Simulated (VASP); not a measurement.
# H (Pm-3m) in VASP: further runs

The runs below take H through single point, relaxation of cell and atoms, with PBE.

Everything below comes from runs of VASP 6.6.1. Logs are shortened: lines on timing, memory, paths and dates and some standing lists are left out, and cuts for length are marked.

### 1 Starting point

It takes space group Pm-3m (No. 221, cubic). Conventional cell: a = 1.457 Å, b = 1.457 Å, c = 1.457 Å, α = 90.00°, β = 90.00°, γ = 90.00°. H (site symmetry m-3m) is surrounded by 6 H at 1.46 Å.

The real solid is made of molecules; this cell is a model form.

### 2 Single point, PBE

Contents of INCAR:

```
SYSTEM = H
ALGO = Fast ; EDIFF = 1E-7
ENCUT = 520 ; GGA = PE
ISIF = 2 ; ISMEAR = -1
LASPH = .True. ; LCHARG = .False.
LREAL = .False. ; LWAVE = .False.
NBANDS = 6 ; NELM = 100
PREC = Accurate ; SIGMA = 0.08
```

Contents of KPOINTS:

```
k-points
0
Gamma
  16 16 16
  0 0 0
```

Contents of POSCAR:

```
H
1.0
    1.4568668122      0.0000000000      0.0000000000
    0.0000000000      1.4568668122      0.0000000000
    0.0000000000      0.0000000000      1.4568668122
H
1
Direct
    0.0000000000      0.0000000000      0.0000000000
```

Potentials or basis: VASP PAW PBE potentials, release 64 (H).

Command:

```console
> cat potpaw_PBE.64/H/POTCAR > POTCAR
> mpirun -np 1 vasp_std > vasp.out
```

OUTCAR:

```text
SYSTEM = H
   EDIFF = 1E-7
   ENCUT = 520
   GGA = PE
   ISIF = 2
   ISMEAR = -1
   LASPH = .True.
   LREAL = .False.
   NELM = 100
   PREC = Accurate

 ion  position               nearest neighbor table
   1  0.000  0.000  0.000-

  LATTYP: Found a simple cubic cell.
 ALAT       =     1.4568668122

  Lattice vectors:

 A1 = (   1.4568668122,   0.0000000000,   0.0000000000)
 A2 = (   0.0000000000,   1.4568668122,   0.0000000000)
 A3 = (   0.0000000000,   0.0000000000,   1.4568668122)

Analysis of symmetry for initial positions (statically):
=====================================================================
 Subroutine PRICEL returns:
 Original cell was already a primitive cell.

 Routine SETGRP: Setting up the symmetry group for a
 simple cubic supercell.

 Subroutine GETGRP returns: Found 48 space group operations
 (whereof 48 operations were pure point group operations)
 out of a pool of 48 trial point group operations.

The static configuration has the point symmetry O_h .

Analysis of symmetry for dynamics (positions and initial velocities):
=====================================================================
 Subroutine PRICEL returns:
 Original cell was already a primitive cell.

 Routine SETGRP: Setting up the symmetry group for a
 simple cubic supercell.

 Subroutine GETGRP returns: Found 48 space group operations
 (whereof 48 operations were pure point group operations)
 out of a pool of 48 trial point group operations.

The dynamic configuration has the point symmetry O_h .

 Subroutine INISYM returns: Found 48 space group operations
 (whereof 48 operations are pure point group operations),
 and found     1 'primitive' translations

----------------------------------------------------------------------------------------

                                     Primitive cell

  volume of cell :       3.0921

  direct lattice vectors                    reciprocal lattice vectors
     1.456866812  0.000000000  0.000000000     0.686404544  0.000000000  0.000000000
     0.000000000  1.456866812  0.000000000     0.000000000  0.686404544  0.000000000
     0.000000000  0.000000000  1.456866812     0.000000000  0.000000000  0.686404544

  length of vectors
     1.456866812  1.456866812  1.456866812     0.686404544  0.686404544  0.686404544
[... 76 lines left out ...]
   LASPH  =      T    aspherical Exc in radial PAW
   ENCUT  =  520.0 eV  38.22 Ry    6.18 a.u.   2.71  2.71  2.71*2*pi/ulx,y,z
   NELM   =    100;   NELMIN=  2; NELMDL= -5     # of ELM steps
   EDIFF  = 0.1E-06   stopping-criterion for ELM
   LREAL  =      F    real-space projection
   EDIFFG = 0.1E-05   stopping-criterion for IOM
   NSW    =      0    number of steps for IOM
   IBRION =     -1    ionic relax: 0-MD 1-quasi-New 2-CG
   NFREE  =      0    steps in history (QN), initial steepest desc. (CG)
   ISIF   =      2    stress and relaxation
   ISYM   =      2    0-nonsym 1-usesym 2-fastsym
   POTIM  = 0.5000    time-step for ionic-motion
   TEBEG  =    0.0;   TEEND  =   0.0 temperature during run
   PSTRESS=    0.0 pullay stress
   NELECT =       1.0000    total number of electrons
   NUPDOWN=      -1.0000    fix difference up-down
   EMIN   =  10.00;   EMAX   =-10.00  energy-range for DOS
   EFERMI =   0.00;   METHOD = LEGACY
   ISMEAR =    -1;   SIGMA  =   0.08  broadening in eV -4-tet -1-fermi 0-gaus
   EFERMI_NEDOS =   21; number of points for ismear=-14 and -15
   IALGO  =     68    algorithm
   IMIX   =      4    mixing-type and parameters
     AMIX     =   0.40;   BMIX     =  1.00
     AMIX_MAG =   1.60;   BMIX_MAG =  1.00
  volume/ion in A,a.u.               =       3.09        20.87
  Fermi-wavevector in a.u.,A,eV,Ry     =   1.123712  2.123508 17.180463  1.262728
  Thomas-Fermi vector in A             =   2.260380
   LORBIT       =      0    0 simple, 1 ext, 2 COOP (PROOUT), +10 PAW based schemes
   GGA     = PE    functional components
   LHFCALC =     F    Hartree Fock is set to
   AEXX    =    0.0000 exact exchange contribution
   IVDW    =     0    specifies the selected vdW correction
   LEPSILON=     F    determine dielectric tensor
   LRPA    =     F    only Hartree local field effects (RPA)
 non-spin polarized calculation
 RMM-DIIS sequential band-by-band and
  energy-cutoff  :      520.00
  volume of cell :        3.09
 maximum number of plane-waves:        94
 NGX is ok and might be reduce to    12
   NGX =  5   NGY =  5   NGZ =  5

 number of electron       1.0000000 magnetization

 Free energy of the ion-electron system (eV)
  ---------------------------------------------------
  ext. energy  EPLUGINS =         0.00000000
  ---------------------------------------------------
  free energy    TOTEN  =        -2.29393062 eV

  energy without entropy =       -2.29152738  energy(sigma->0) =       -2.29272900

 E-fermi :   2.0690     XC(G=0): -10.8783

 val. band max:        1.9277038748   @ k =   0.4375   0.1875   0.1250
 cond. band min:       2.1514669226   @ k =   0.5000   0.1250   0.1250
 fundamental gap:      0.2237630478
 Fermi energy:         2.0689692072

 k-point     1 :       0.0000    0.0000    0.0000
  band No.  band energies     occupation
      1     -13.4452      2.00000
      2      48.1076      0.00000
      3      59.6076      0.00000
      4      59.6076      0.00000
      5      59.6076      0.00000
      6      61.5908      0.00000
[... 199 lines left out ...]
 k-point    24 :       0.5000    0.1250    0.0000
  band No.  band energies     occupation
      1       1.1304      1.99998
      2      10.1274      0.00000
      3      54.7473      0.00000
      4      63.3926      0.00000
      5      72.3483      0.00000
      6      75.9336      0.00000

 [... further k-points ...]

------------------------ aborting loop because EDIFF is reached ----------------------------------------

  FORCE on cell =-STRESS in cart. coord.  units (eV):
  Direction    XX          YY          ZZ          XY          YZ          ZX
  --------------------------------------------------------------------------------------
  -------------------------------------------------------------------------------------
  Total       -0.0088930     -0.0088930     -0.0088930      0.0000000      0.0000000     -0.0000000
  in kB       -4.6078387     -4.6078387     -4.6078387      0.0000000      0.0000000     -0.0000000
  external PRESSURE =      -4.6078387 kB  Pullay stress =       0.0000000 kB

 VOLUME and BASIS-vectors are now :
 -----------------------------------------------------------------------------
  energy-cutoff  :      520.00
  volume of cell :        3.09
      direct lattice vectors                 reciprocal lattice vectors
     1.456866812  0.000000000  0.000000000     0.686404544  0.000000000  0.000000000
     0.000000000  1.456866812  0.000000000     0.000000000  0.686404544  0.000000000
     0.000000000  0.000000000  1.456866812     0.000000000  0.000000000  0.686404544

 POSITION                                       TOTAL-FORCE (eV/Angst)
 -----------------------------------------------------------------------------------
      0.00000      0.00000      0.00000         0.000000      0.000000      0.000000
 -----------------------------------------------------------------------------------
    total drift:                               -0.000000     -0.000000     -0.000000

  FREE ENERGIE OF THE ION-ELECTRON SYSTEM (eV)
  ---------------------------------------------------
  free  energy   TOTEN  =        -2.2939306208 eV

  energy  without entropy=       -2.2915273806  energy(sigma->0) =       -2.29272900
```

OSZICAR:

```text
N       E                     dE             d eps       ncg     rms          rms(c)
DAV:   1    -0.227068300787E+01   -0.22707E+01   -0.20791E+02  2382   0.688E+01
DAV:   2    -0.229317403200E+01   -0.22491E-01   -0.22476E-01  2616   0.268E+00
DAV:   3    -0.229317676984E+01   -0.27378E-05   -0.27377E-05  2220   0.241E-02
DAV:   4    -0.229317676986E+01   -0.11383E-10   -0.39483E-10  2598   0.776E-05
DAV:   5    -0.229317676991E+01   -0.53516E-10    0.34474E-14  2034   0.101E-07    0.435E-01
RMM:   6    -0.229361065983E+01   -0.43389E-03   -0.29561E-05  1984   0.381E-02    0.266E-01
RMM:   7    -0.229393019059E+01   -0.31953E-03   -0.10763E-04  2269   0.687E-02    0.141E-02
RMM:   8    -0.229393070743E+01   -0.51684E-06   -0.77391E-07  2098   0.690E-03    0.493E-03
RMM:   9    -0.229393062079E+01    0.86641E-07   -0.22638E-08  1663   0.127E-03
   1 F= -.22939306E+01 E0= -.22927290E+01  d E =-.240324E-02
```

It took 1 s on 1 thread of Intel Xeon 6975P-C (Granite Rapids), shared host; peak memory 0.1 GiB.

What came out:

* Free energy: -2.2939 eV
* Pressure: -0.5 GPa
* Band gap on the k mesh: none (metal or under the smearing width)

(Part 1 of 3 ends here.)
